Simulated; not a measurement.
# Two self-consistent states of CoCl2, rutile type

An SCF can end in more than one state. Here CoCl2, rutile type, a known structure type filled with other elements, at an estimated volume, is run from each state found earlier: which lies lowest, and what else changes?

All numbers below are computed with an electronic-structure code (DFT, PBE, with U_eff = 5.28 eV on Co d, plane waves, PAW).

## Step 1: The cell

The structure is tetragonal, space group P4_2/mnm (No. 136). Conventional cell: a = 5.663 Å, b = 5.663 Å, c = 3.722 Å, α = 90.00°, β = 90.00°, γ = 90.00°. Co (site symmetry mmm) has 6 Cl at 2.43 Å as nearest neighbours. Cl (site symmetry m2m) is surrounded by 3 Co at 2.43 Å.

Structure file:

```
Co Cl
1.0
     5.66257    0.00000    0.00000
     0.00000    5.66257    0.00000
     0.00000    0.00000    3.72230
Co Cl
2 4
Direct
  0.00000 0.00000 0.00000
  0.50000 0.50000 0.50000
  0.30400 0.30400 0.00000
  0.69600 0.69600 0.00000
  0.80400 0.19600 0.50000
  0.19600 0.80400 0.50000
```

The states: A, Co1 up, Co2 up (collinear spin); B, Co1 up, Co2 down (collinear spin). Each run reads its own saved solution as saved_state.

## Step 2: State A: the run

input.yaml

```yaml
crystal:
  lattice:
    - [5.66256854, 0.0, 0.0]
    - [0.0, 5.66256854, 0.0]
    - [0.0, 0.0, 3.72229892]
  atoms:
    - { symbol: Co, position: [0.0, 0.0, 0.0], spin: 3.0 }
    - { symbol: Co, position: [0.5, 0.5, 0.5], spin: 3.0 }
    - { symbol: Cl, position: [0.304, 0.304, 0.0] }
    - { symbol: Cl, position: [0.696, 0.696, 0.0] }
    - { symbol: Cl, position: [0.804, 0.196, 0.5] }
    - { symbol: Cl, position: [0.196, 0.804, 0.5] }
kpoints:
  mp_grid: { grid: [4, 4, 6], shift: [0, 0, 0] }
magnetization:
  spin_polarized: true
scf:
  occupations: { method: fermi_dirac }
  lower_state_search: "off"
  max_iter: 200
hamiltonian:
  pseudopotentials: { kind: paw }
  xc: pbe
  hubbard:
    projectors: all-electron-ortho-atomic
    sites: [{ species: Co, l: d, u_eff: 5.28 }]
basis:
  ecutwfc: 420
  fft_grid_basis: typed
output:
  forces: true
  stress: true
  eigenvalues: true
  bader: true
  populations: true
  elf: true
  write_potential: true
  volumetric_format: npy
  dos:
    e_range: [-12, 8]
    de: 0.05
    projected: { site_lists: { Cl: [Cl], Co: [Co] } }
checkpoint:
  read: saved_state
```

Output, cut to the lines that bear on the results:

```text
Warning: checkpoint.read: basis.xc_grid differs: saved 1, current 2 (points along each axis for each point of the dense box; where the key is left out runs that use forces, runs that use the stress, dielectric runs by a finite field, finite-displacement phonons, runs of [...]
Warning: RAYON_NUM_THREADS=1 ignored (pool sized by the plan → 1); use --threads N
Co: projections on atomic orbitals take those of the free atom [Ne] 3s2 3p6 3d7 4s2, of charge +0.00 (hamiltonian.pseudopotentials.projection_atoms); the dataset's partial waves leave at most 1.4e-6 of an orbital's norm unspanned inside its sphere
Cl: projections on atomic orbitals take those of the free atom [Ne] 3s2 3p5, of charge +0.00 (hamiltonian.pseudopotentials.projection_atoms); the dataset's partial waves leave at most 2.1e-7 of an orbital's norm unspanned inside its sphere
[...]
Pseudopotentials: kind: paw
Pseudopotential: Co, paw, valence charge 17, recommended cutoff 420 eV (normal), Co.paw
Pseudopotential: Cl, paw, valence charge 7, recommended cutoff 420 eV (normal), Cl.paw
Functional definition: PBE
[...]
Crystal: 6 atoms, lattice volume = 119.354 Å³
Basis set: ecut = 420 eV, 2353 PW (Γ), exchange–correlation on 80×80×50 points (8 copies of the dense FFT grid, shifted against one another)
Bands: 41, of which v1, the nominal top of the filled ones, is band 31 counted from 1 (30 counted from 0)
Symmetry: 16 space group operations
Space group: P42/mnm (ITA 136), of the structure as read, at distance tolerance 4.9e-5 Å
[...]
Per-site moments (μB) at R_I (Å): [(2.687322678867121, 1.004213385882756), (2.687322678867121, 1.004213385882756), (0.09049780888856535, 1.004213385882756), (0.09049780888856532, 1.004213385882756), (0.09049780888856568, 1.004213385882756), (0.09049780888856554, 1.004213385882756)]
Free energy (F): -14571.353612 eV
[...]
E sigma→0 (E₀):  -14571.353611 eV
Entropy (-TS):   -0.000001 eV (-0.000 meV/atom)
Fermi energy:    6.520563 eV
[...]
--- Forces (eV/Å), atoms counted from 1 ---
  atom   1  Co     0.00000000    -0.00000000     0.00000000
  atom   2  Co     0.00000000     0.00000000     0.00000000
  atom   3  Cl    -0.01544093    -0.01544093     0.00000000
  atom   4  Cl     0.01544093     0.01544093     0.00000000
  atom   5  Cl    -0.01544093     0.01544093     0.00000000
  atom   6  Cl     0.01544093    -0.01544093     0.00000000
[...]
--- Stress (GPa, compression-positive) ---
        4.464969       0.000000       0.000000
        0.000000       4.464969       0.000000
        0.000000       0.000000       3.782551
  P = ⅓ Tr σ = 4.2375 GPa (42.375 kbar)
--- Band table (eV; the first three rows and the last of 48) ---
[...]
Occupation matrices written to <dir>
--- Löwdin populations: 6 sites ---
  site symbol       q [e]    m [muB]
     0     Co     15.8157     2.7257
     1     Co     15.8157     2.7257
     2     Cl      7.5157     0.1318
     3     Cl      7.5157     0.1318
     4     Cl      7.5157     0.1318
     5     Cl      7.5157     0.1318
  spilling = 0.004934 (of n_electrons = 62.000000)
--- Bader charges: 6 sites ---
  site symbol  charge [e]  shift [e]    m [muB]
     0     Co      1.2397     0.0056     2.7435
     1     Co      1.2397     0.0056     2.7435
     2     Cl     -0.6198     0.0028     0.1282
     3     Cl     -0.6198     0.0028     0.1282
     4     Cl     -0.6198     0.0028     0.1282
     5     Cl     -0.6198     0.0028     0.1282
  estimated error of the sums over rays = 4.9e-4 e
```

Wall time 45 s (1 thread of an x86-64 CPU, shared host); peak memory 0.57 GiB.

## Step 3: State A: levels and charges

Counts of states in windows (eV from the Fermi level; tetrahedra), total and projected:

```
from    to  total    up  down  Cl p  Co s  Co d
-8.0  -7.0   5.64  5.63  0.00  0.73  0.05  4.81
-7.0  -6.0   4.79  3.88  0.90  1.30  0.19  3.22
-6.0  -5.0   4.23  1.92  2.32  2.09  0.25  1.82
-5.0  -4.0   5.93  2.04  3.89  3.33  0.14  2.34
-4.0  -3.0   6.79  2.47  4.30  5.35  0.07  1.21
-3.0  -2.0   8.09  3.87  4.21  7.16  0.03  0.79
-2.0  -1.0   2.55  2.18  0.37  2.33  0.00  0.21
-1.0   0.0   0.00  0.00  0.00  0.00  0.00  0.00
 0.0   1.0   0.00  0.00  0.00  0.00  0.00  0.00
 1.0   2.0   3.46  0.00  3.46  0.15  0.02  3.20
 2.0   3.0   2.55  0.00  2.55  0.37  0.02  2.09
 3.0   4.0   0.17  0.15  0.02  0.02  0.10  0.00
 4.0   5.0   1.76  1.33  0.43  0.31  0.95  0.01
```

On the mesh the valence top lies at -1.35 eV and the conduction bottom at 1.35 eV on this scale.

Gathered by element (positive charge: electrons given up):

```
element  atoms  Bader charge (e)  Bader volume (Å³)  Löwdin charge (e)  Bader moment, size (μB)
     Co      2             +1.24               10.8              +1.18                     2.74
     Cl      4             -0.62               24.4              -0.51                     0.13
```

The Löwdin projection spills 0.5 % of the electrons and depends on the orbitals chosen; where it disagrees with Bader's partition, neither is an observable.

Occupation eigenvalues of the Hubbard shells:

```
atom  shell  spin               eigenvalues
 Co1      d    up  1.00 1.00 1.00 1.00 1.00
 Co1      d  down  0.03 0.12 0.13 0.99 0.99
 Co2      d    up  1.00 1.00 1.00 1.00 1.00
 Co2      d  down  0.03 0.12 0.13 0.99 0.99
```

The main site moments: Co1 up, Co2 up.

## Step 4: Run from state B

input.yaml: that of step 2 with these lines changed.

```diff
@@ -7,3 +7,3 @@
     - { symbol: Co, position: [0.0, 0.0, 0.0], spin: 3.0 }
-    - { symbol: Co, position: [0.5, 0.5, 0.5], spin: 3.0 }
+    - { symbol: Co, position: [0.5, 0.5, 0.5], spin: -3.0 }
     - { symbol: Cl, position: [0.304, 0.304, 0.0] }
@@ -14,2 +14,16 @@
   mp_grid: { grid: [4, 4, 6], shift: [0, 0, 0] }
+  band_path:
+    path:
+      - [0.0, 0.0, 0.0]
+      - [0.0, 0.5, 0.0]
+      - [0.5, 0.5, 0.0]
+      - [0.0, 0.0, 0.0]
+      - [0.0, 0.0, 0.5]
+      - [0.0, 0.5, 0.5]
+      - [0.5, 0.5, 0.5]
+      - [0.0, 0.0, 0.5]
+      - [0.0, 0.5, 0.0]
+      - [0.0, 0.5, 0.5]
+      - [0.5, 0.5, 0.0]
+    npoints: 6
 magnetization:
```

Output, cut to the lines that bear on the results:

```text
Warning: checkpoint.read: basis.xc_grid differs: saved 1, current 2 (points along each axis for each point of the dense box; where the key is left out runs that use forces, runs that use the stress, dielectric runs by a finite field, finite-displacement phonons, runs of [...]
Warning: RAYON_NUM_THREADS=1 ignored (pool sized by the plan → 1); use --threads N
Co: projections on atomic orbitals take those of the free atom [Ne] 3s2 3p6 3d7 4s2, of charge +0.00 (hamiltonian.pseudopotentials.projection_atoms); the dataset's partial waves leave at most 1.4e-6 of an orbital's norm unspanned inside its sphere
Cl: projections on atomic orbitals take those of the free atom [Ne] 3s2 3p5, of charge +0.00 (hamiltonian.pseudopotentials.projection_atoms); the dataset's partial waves leave at most 2.1e-7 of an orbital's norm unspanned inside its sphere
[...]
Pseudopotentials: kind: paw
Pseudopotential: Co, paw, valence charge 17, recommended cutoff 420 eV (normal), Co.paw
[...]
  atom   4  Cl     0.01524109     0.01524109     0.00000000
  atom   5  Cl    -0.01524084     0.01524084     0.00000000
  atom   6  Cl     0.01524084    -0.01524084     0.00000000
[...]
--- Stress (GPa, compression-positive) ---
        4.234055      -0.000020       0.000000
       -0.000020       4.234055       0.000000
        0.000000       0.000000       3.287122
  P = ⅓ Tr σ = 3.9184 GPa (39.184 kbar)
--- Band table (eV; the first three rows and the last of 56) ---
[...]
Occupation matrices written to <dir>
--- Löwdin populations: 6 sites ---
  site symbol       q [e]    m [muB]
     0     Co     15.8286     2.6983
     1     Co     15.8287    -2.6983
     2     Cl      7.5099    -0.0379
     3     Cl      7.5099    -0.0379
     4     Cl      7.5099     0.0379
     5     Cl      7.5099     0.0379
  spilling = 0.004889 (of n_electrons = 62.000000)
--- Bader charges: 6 sites ---
  site symbol  charge [e]  shift [e]    m [muB]
     0     Co      1.2303     0.0056     2.7039
     1     Co      1.2303     0.0056    -2.7039
     2     Cl     -0.6152     0.0028    -0.0300
     3     Cl     -0.6152     0.0028    -0.0300
     4     Cl     -0.6152     0.0028     0.0300
     5     Cl     -0.6152     0.0028     0.0300
  estimated error of the sums over rays = 4.9e-4 e
```

Run time: 51 s. Hardware: 1 thread of an x86-64 CPU, shared host; peak memory 0.78 GiB.

## Step 5: What state B looks like

Counts of states in windows (eV from the Fermi level; tetrahedra), total and projected:

```
from    to  total    up  down  Cl p  Co s  Co d
-8.0  -7.0   5.88  2.94  2.94  0.73  0.04  5.04
-7.0  -6.0   3.85  1.93  1.93  1.31  0.17  2.33
-6.0  -5.0   4.76  2.38  2.38  2.09  0.28  2.30
-5.0  -4.0   6.26  3.13  3.13  3.56  0.13  2.44
-4.0  -3.0   6.19  3.09  3.09  4.83  0.07  1.17
-3.0  -2.0   8.53  4.27  4.27  7.46  0.03  0.94
-2.0  -1.0   2.52  1.26  1.26  2.29  0.00  0.20
-1.0   0.0   0.00  0.00  0.00  0.00  0.00  0.00
 0.0   1.0   0.00  0.00  0.00  0.00  0.00  0.00
 1.0   2.0   2.81  1.40  1.40  0.15  0.02  2.57
 2.0   3.0   3.19  1.60  1.60  0.40  0.03  2.67
 3.0   4.0   0.14  0.07  0.07  0.01  0.08  0.00
 4.0   5.0   1.83  0.92  0.92  0.33  0.97  0.03
```

On the mesh the valence top lies at -1.53 eV and the conduction bottom at 1.61 eV on this scale.

By element, from the tables in the log (a charge is positive for electrons lost):

```
element  atoms  Bader charge (e)  Bader volume (Å³)  Löwdin charge (e)  Bader moment, size (μB)
     Co      2             +1.23               10.8              +1.17                     2.70
     Cl      4             -0.62               24.4              -0.51                     0.03
```

Löwdin charges rest on a small set of atomic orbitals that misses 0.5 % of the electrons, so they need not add up to the cell's charge and can differ from Bader's even in sign.

Eigenvalues of the corrected shells' occupation matrices:

```
atom  shell  spin               eigenvalues
 Co1      d    up  0.99 1.00 1.00 1.00 1.00
 Co1      d  down  0.03 0.13 0.13 0.99 0.99
 Co2      d    up  0.03 0.13 0.13 0.99 0.99
 Co2      d  down  0.99 1.00 1.00 1.00 1.00
```

The main site moments: Co1 up, Co2 down.

## Step 6: The states side by side

```
state  free energy (meV/atom)  largest site moment (μB)  size of the net moment (μB/cell)  gap (eV)  pressure (GPa)  largest force (eV/Å)  SCF cycles
    A                     9.8                      2.74                              6.00      2.70             4.2                  0.02           9
    B                     0.0                      2.70                              0.00      3.14             3.9                  0.02           9
```

State B wins by 9.8 meV per atom over A. Every run converged, so convergence alone does not show that a state is the lowest.

Keep in mind: gaps of Fe, Co and Ni magnets come out low on these datasets.
